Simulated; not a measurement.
**Is this AlGaN2 stable against decomposition?**

Method: DFT PBE, scalar-relativistic, plane waves, PAW. All cells share a 420 eV cutoff and Γ-centred k meshes spaced at most about 0.3 Å⁻¹ (2π included). No spin polarisation.

Energies over the elements count from the elements' standard structures at the same level (N₂ as a molecule), with no fitted energy shifts.

Temperature and zero-point effects are left out.

The competitors are the elements and 8 reference phases of this chemical system (from databases or known types: Al2GaN3, Al3Ga, Al3GaN4, AlGa3, AlGa3N4, AlGaN2, AlN, GaN), relaxed at the same level; other known phases may be missing.

The candidate was reached from: a cell proposed by chemical analogy.

Space group P3m1 (No. 156). a = 3.172 Å, b = 3.172 Å, c = 5.143 Å, α = 90.00°, β = 90.00°, γ = 120.00°
| atom | site | symmetry | x | y | z |
| --- | --- | --- | --- | --- | --- |
| Al | 1a | 3m. | 0.0000 | 0.0000 | 0.9999 |
| Ga | 1b | 3m. | 0.3333 | 0.6667 | 0.5019 |
| N | 1a | 3m. | 0.0000 | 0.0000 | 0.3709 |
| N | 1b | 3m. | 0.3333 | 0.6667 | 0.8874 |

The lowest competing mixture at this composition:

```
phase       space group             source  share of atoms  ΔE_f (eV/atom)
  AlN  P6_3mc (No. 186)                COD          0.5000          -1.368
  GaN  P6_3mc (No. 186)  Materials Project          0.5000          -0.443
```

Question: What are the hull's energy here, the candidate's formation energy and its margin?

Answer: The hull lies at -0.906 eV/atom, the weighted sum of the last column. The candidate has -0.896 eV/atom, which is 10 meV/atom above it (9 meV/atom from unrounded values). The same end was reached from a Materials Project cell. Such a margin is small enough for a metastable phase. Checks: no imaginary mode on a 3×3×1 q mesh.
